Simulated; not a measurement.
Theory: DFT PBE, scalar-relativistic, plane waves, PAW. All cells share a 420 eV cutoff and Γ-centred k meshes spaced at most about 0.3 Å⁻¹ (about 0.25 or finer for metals, 2π included). Spin is collinear in cells that carry moments; the others ran without spin or lost their moments.

Temperature and zero-point effects are left out.

Compare these two cells of Nb₂Te₂S, each relaxed at this level.

A. (parallel moments up to 0.6 μB)

```xyz
5
Lattice="-2.3871 2.3871 5.5986 2.3871 -2.3871 5.5986 2.3871 2.3871 -5.5986" Properties=species:S:1:pos:R:3 pbc="T T T"
Nb    0.0000    2.3871    2.7993
Nb    2.3871    0.0000    2.7993
Te    0.0000    0.0000    4.1074
Te    0.0000    0.0000    7.0898
S     0.0000    0.0000    0.0000
```

B. (no moments)

```xyz
5
Lattice="-2.3422 2.3422 5.6094 2.3422 -2.3422 5.6094 2.3422 2.3422 -5.6094" Properties=species:S:1:pos:R:3 pbc="T T T"
Nb    0.0000    0.0000    6.8599
Nb    0.0000    0.0000    4.3590
Te    0.0000    2.3422    2.8047
Te    2.3422    0.0000    2.8047
S     0.0000    0.0000    0.0000
```

Question: Which arrangement of the elements on these sites is preferred, and by what margin?

Answer: A is lower, by 16 meV/atom. The two share one framework of sites and differ in which element sits where. A has space group I4/mmm (No. 139), 25.5 Å³/atom and no gap on its mesh; B has space group I4/mmm (No. 139), 24.6 Å³/atom and no gap. Counting S or Te atoms around Nb (for each partner element, those within 1.25 times its shortest distance or 1.15 times the sum of covalent radii, where it is the nearest in units of that sum or under 1.3), A and B both have Nb 4. A holds Te–Te pairs (shortest 2.98 Å); in B the shortest Te–Te distance is 3.31 Å, near bonding range too. Their magnetic states differ too, which can make part of the margin. The lower one is the more open, so pressure narrows the difference. Even the lower one lies +0.35 eV/atom against the reference forms of the elements (uncorrected), so neither is stable at this level. In A, Nb has 4 Te at 2.72 Å, 4 Nb at 3.38 Å and 4 S at 3.68 Å; Te has 4 Nb at 2.72 Å, 1 Te at 2.98 Å, 4 S at 3.69 Å and 1 S at 4.11 Å; S has 8 Nb at 3.68 Å, 8 Te at 3.69 Å and 2 Te at 4.11 Å. In B, Nb has 1 Nb at 2.50 Å, 4 Te at 2.81 Å and 4 S at 3.54 Å; around Te lie 4 Nb at 2.81 Å, 4 Te at 3.31 Å and 4 S at 3.65 Å; S is surrounded by 8 Nb at 3.54 Å and 8 Te at 3.65 Å. Both come from invented guesses. The lowest form computed isn't among them: it has space group P-3m1 (No. 164), 27.3 Å³/atom and lies 0.97 eV/atom below the best shown.

The k mesh leaves some 4 meV/atom of noise in the energy of each metallic cell. These runs have no spin–orbit coupling, which can matter for Te. Another magnetic order may lie lower.
